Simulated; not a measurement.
The calculation used DFT PBE, scalar-relativistic, plane waves, PAW. All cells share a 420 eV cutoff and Γ-centred k meshes spaced at most about 0.3 Å⁻¹ (about 0.25 or finer for metals, 2π included). No spin polarisation in the final relaxations.

Temperature and zero-point effects are left out.

Two relaxed structures of BiSb₃O:

A.

Space group R3m:H (No. 160). a = 6.954 Å, b = 6.954 Å, c = 9.085 Å, α = 90.00°, β = 90.00°, γ = 120.00°
```json
{"atom": "Sb", "site": "9b", "symmetry": ".m", "x": "0.4865", "y": "0.5135", "z": "0.0587"}
{"atom": "Bi", "site": "3a", "symmetry": "3m", "x": "0.3333", "y": "0.6667", "z": "0.6485"}
{"atom": "O", "site": "3a", "symmetry": "3m", "x": "0.3333", "y": "0.6667", "z": "0.2073"}
```

B.

Space group Pm-3m (No. 221). a = 4.921 Å, b = 4.921 Å, c = 4.921 Å, α = 90.00°, β = 90.00°, γ = 90.00°
| atom | site | symmetry | x | y | z |
| --- | --- | --- | --- | --- | --- |
| Sb | 3c | 4/mm.m | 0.5000 | 0.5000 | 0.0000 |
| Bi | 1a | m-3m | 0.0000 | 0.0000 | 0.0000 |
| O | 1b | m-3m | 0.5000 | 0.5000 | 0.5000 |

Question: Which form is favoured at zero pressure, and by what margin per atom?

Answer: A is lower, by 16 meV/atom. A has space group R3m (No. 160), 25.4 Å³/atom and no gap on its mesh; B has the antiperovskite type, space group Pm-3m (No. 221), 23.8 Å³/atom and no gap. Counting Bi or Sb atoms around O (for each partner element, those within 1.25 times its shortest distance or 1.15 times the sum of covalent radii, where it is the nearest in units of that sum or under 1.3; a plus sign parts groups by distance over the sum of covalent radii; the shortest distance is added where it exceeds 1.18 times the sum of covalent radii), A has O 3+3 and B has O 6 from 2.5 Å. The lower one is the more open, so pressure narrows the difference. In A, around Sb lie 1 O at 2.29 Å, 1 O at 2.74 Å, 1 Bi at 3.18 Å, 2 Sb at 3.20 Å and 2 Bi at 3.55 Å; Bi is surrounded by 3 Sb at 3.18 Å and 6 Sb at 3.55 Å; around O lie 3 Sb at 2.29 Å and 3 Sb at 2.74 Å. In B, Sb has 2 O at 2.46 Å, 4 Bi at 3.48 Å and 8 Sb at 3.48 Å; Bi is surrounded by 12 Sb at 3.48 Å; around O lie 6 Sb at 2.46 Å. Both come from invented guesses. A third cell relaxed alike, in I-4m2, lies 96 meV/atom below the lower of the two.

These runs have no spin–orbit coupling, which can matter for Bi and Sb. Cells relaxed within their symmetry can be saddle points.

Run times: 3 of the runs behind this (PBE cell relaxation; inputs of 5 atoms) needed 40 s to 2.5 min of wall time each, on one thread of Intel Xeon Platinum 8259CL (Skylake/Cascade Lake). Launch command: `dft run input.yaml --threads 1 --pin off --max-ram 2560MiB --backend cpu --events-out ev --progress --plain --runs-dir out`. The hosts were shared, so the times are rough. The program was a development build.
